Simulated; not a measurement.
Input

```yaml
crystal:
  lattice:
    - [0.0, 2.5895810401, 2.5895810401]
    - [2.5895810401, 0.0, 2.5895810401]
    - [2.5895810401, 2.5895810401, 0.0]
  atoms:
    - { symbol: Pb, position: [0.0, 0.0, 0.0] }
hamiltonian:
  xc: blyp
  pseudopotentials:
    kind: paw
    paw:
      Pb: "pseudopotentials/Pb.paw"
basis:
  ecutwfc: 420
  fft_grid_basis: typed
kpoints:
  mp_grid: { grid: [6, 6, 6], shift: [0, 0, 0] }
magnetization:
  spin_polarized: false
scf:
  occupations: { method: fermi_dirac, width: 0.1 }
```

Output

```
Engine: dft, x86_64-unknown-linux-gnu
Pseudopotentials: kind: paw
Pseudopotential: Pb, paw, valence charge 14, recommended cutoff 420 eV (normal) 
Functional definition: BLYP
  parameter beta = 0.0042
  parameter a = 0.04918
  parameter b = 0.132
  parameter c = 0.2533
  parameter d = 0.349
  exchange = b88_x(beta = beta)
  correlation = lyp_c(a = a, b = b, c = c, d = d)
Crystal: 1 atoms, lattice volume = 34.731 Å³
Basis set: ecut = 420 eV, 645 PW (Γ), exchange–correlation on 50×50×50 points (8 copies of the dense FFT grid, shifted against one another)
Bands: 11, of which v1, the nominal top of the filled ones, is band 7 counted from 1 (6 counted from 0)
Symmetry: 48 space group operations
Space group: Fm-3m (ITA 225), of the structure as read, at distance tolerance 3.3e-5 Å
k-points: 16 of 216
Non-local potential: Pb, projectors of the file, l = 0: 2, l = 1: 2, l = 2: 2, l = 3: 2
PAW form: soft (Blöchl's): semilocal exchange-correlation on the pseudo side does not see the compensation charge
PAW frozen core: Pb, regenerated for the run's functional, and the local potential with it (the file was generated under x = pbe(κ = 0.804, μ = 0.2195149727645171), c = pbe(β = 0.06672455060314922))
PAW one-centre angular grid: Pb, 590 points (default); XC on 64 Gauss nodes
Initial density: superposition of atomic densities (neutral atoms: chi_scale 0, normalization atom), corrected by the library's trained network
Initial wavefunctions: pseudopotential atomic-orbital guess
Functional: x = b88, c = lyp
SCF iter   1: F=—  HF=-11934.601591 eV  |F-HF|=—  |Δ(HF+E_count)|=         —  Δρ=6.05e-3  dr2=9.44e-3  ethr=1.77e-3  ⟨swp⟩=5.6  Hψ=1129  notcnv=0
SCF iter   2: F=—  HF=-11934.600509 eV  |F-HF|=—  |Δ(HF+E_count)|=   1.08e-3  Δρ=2.88e-3  dr2=2.07e-3  ethr=6.75e-5  ⟨swp⟩=1.1  Hψ=305  notcnv=0
SCF iter   3: F=—  HF=-11934.600621 eV  |F-HF|=—  |Δ(HF+E_count)|=   1.12e-4  Δρ=5.17e-4  dr2=8.35e-5  ethr=1.48e-5  ⟨swp⟩=2.0  Hψ=285  notcnv=0
SCF iter   4: F=—  HF=-11934.600584 eV  |F-HF|=—  |Δ(HF+E_count)|=   3.78e-5  Δρ=1.72e-4  dr2=7.08e-6  ethr=5.96e-7  ⟨swp⟩=2.8  Hψ=309  notcnv=0
SCF iter   5: F=—  HF=-11934.600586 eV  |F-HF|=—  |Δ(HF+E_count)|=   2.00e-6  Δρ=6.29e-5  dr2=1.52e-6  ethr=5.06e-8  ⟨swp⟩=2.0  Hψ=285  notcnv=0
SCF iter   6: F=-11934.600585 eV  HF=-11934.600585 eV  |F-HF|=9.48e-8  |Δ(HF+E_count)|=   7.55e-7  Δρ=1.51e-5  dr2=9.14e-8  ethr=7.14e-10  ⟨swp⟩=1.3  Hψ=566  notcnv=0
SCF 1 converged in 6 iterations: F = -11934.600585 eV  dr2 = 9.14e-8
SCF converged after 6 iterations
Free energy (F): -11934.600585 eV
Harris-Foulkes:  -11934.600585 eV  (|F-HF|=9.48e-8)
Internal energy: -11934.562211 eV  (E = F + TS)
E sigma→0 (E₀):  -11934.581398 eV
Entropy (-TS):   -0.038373 eV (-38.373 meV/atom)
Fermi energy:    9.597066 eV
--- Per-component energies (eV) ---
  E_band       = -55.834105
  E_kinetic    = 288.562409
  E_local      = -1103.515196  (includes V_loc(G=0)·N_el)
  E_nonlocal   = 346.781558
  E_hartree    = 435.996722
  E_xc         = -218.084893
  E_vxc        = -129.179845  (∫ρ·V_xc dr)
  E_paw        = -10434.952025  (= ΣΔE_a)
  E_vpaw       = -330.489127  (= ΣTr[D̂ρ^β])
  E_aug_tail   = 0.000044  (compensation charges beyond the density's cutoff)
  E_ewald      = -1249.236453
  E_core_change = -0.114376  (= ΣΔE_core)
  E_smearing   = -0.038373  (= −TS)
  E_closure    = 0.000000  (closes the sum)
  Σ components = -11934.600585   (vs F -11934.600585, Δ=0.00e0)
```

Run time: the run behind this took 0.24 s on 4 threads (processor not recorded). The program was a development build.
